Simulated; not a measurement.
Computed with DFT PBE, scalar-relativistic, plane waves, PAW. Each cell gets a short relaxation within its symmetry: 420 eV, a coarse mesh through Γ, smearing of 0.15 eV, at most 16 steps to 0.08 eV/Å and 0.8 GPa. No spin polarisation. Energies are free energies per atom, good to about 0.1 eV/atom between metallic cells, end volumes are rough, and groups of ends are read at 0.1 Å.

Two trial cells of InBiSe4, not yet relaxed:

A.

```cif
data_structure
_symmetry_space_group_name_H-M 'P4/mmm'
_symmetry_Int_Tables_number 123
_cell_length_a 4.3359
_cell_length_b 4.3359
_cell_length_c 7.3025
_cell_angle_alpha 90.000
_cell_angle_beta 90.000
_cell_angle_gamma 90.000
_cell_volume 137.29
loop_
_atom_site_label
_atom_site_type_symbol
_atom_site_symmetry_multiplicity
_atom_site_Wyckoff_symbol
_atom_site_fract_x
_atom_site_fract_y
_atom_site_fract_z
_atom_site_occupancy
In1 In 1 a 0.00000 0.00000 0.00000 1
Bi1 Bi 1 d 0.50000 0.50000 0.50000 1
Se1 Se 2 g 0.00000 0.00000 0.60384 1
Se2 Se 2 h 0.50000 0.50000 0.10520 1
```

B.

```cif
data_structure
_symmetry_space_group_name_H-M 'P2/m'
_symmetry_Int_Tables_number 10
_cell_length_a 6.6578
_cell_length_b 3.8849
_cell_length_c 6.8807
_cell_angle_alpha 90.000
_cell_angle_beta 90.370
_cell_angle_gamma 90.000
_cell_volume 177.96
loop_
_atom_site_label
_atom_site_type_symbol
_atom_site_symmetry_multiplicity
_atom_site_Wyckoff_symbol
_atom_site_fract_x
_atom_site_fract_y
_atom_site_fract_z
_atom_site_occupancy
In1 In 1 f 0.00000 0.50000 0.50000 1
Bi1 Bi 1 a 0.00000 0.00000 0.00000 1
Se1 Se 2 m 0.76474 0.00000 0.65665 1
Se2 Se 2 n 0.24241 0.50000 0.81722 1
```

Question: Does the order of the two change on relaxation?

Answer: As given, B is lower by 5.52 eV/atom. Relaxed, B is lower by 0.21 eV/atom, so the order holds. A goes from P4/mmm at 22.9 Å³/atom to P4/mmm at 25.3 Å³/atom and gains 5.35 eV/atom. B goes from P2/m at 29.7 Å³/atom to P2/m at 29.3 Å³/atom and gains 0.03 eV/atom. The closest pair in A goes from Se–Se at 1.52 Å to Se–Se at 2.43 Å. The closest pair in B goes from In–Se at 2.71 Å to In–Se at 2.74 Å. At the end: counting Se atoms around Bi and In (those within 1.25 times the shortest such distance or 1.15 times the sum of covalent radii, 1.27 where that leaves under three; the shortest distance is added where it exceeds 1.18 times the sum of covalent radii), A has In 10 from 3.1 Å, Bi 10 from 3.2 Å and B has In 6, Bi 6. A holds Se–Se pairs (shortest 2.43 Å); in B the shortest Se–Se distance is 3.77 Å.

No dispersion correction is applied, so the spacing and binding between layers, chains or molecules are poorly described (P2/m), and this can change margins and order among such cells. These runs have no spin–orbit coupling, which can matter for Bi.

Timing: of two of the runs behind this (PBE cell relaxation; inputs of 6 atoms), the shorter took 32 s of wall time and the longer 85 s, on one thread of Intel Xeon Platinum 8259CL (Skylake/Cascade Lake). Launch command: `dft run input.yaml --threads 1 --pin off --max-ram 2560MiB --backend cpu --events-out ev --progress --plain --runs-dir out`. The hosts were shared, and the program was a development build.
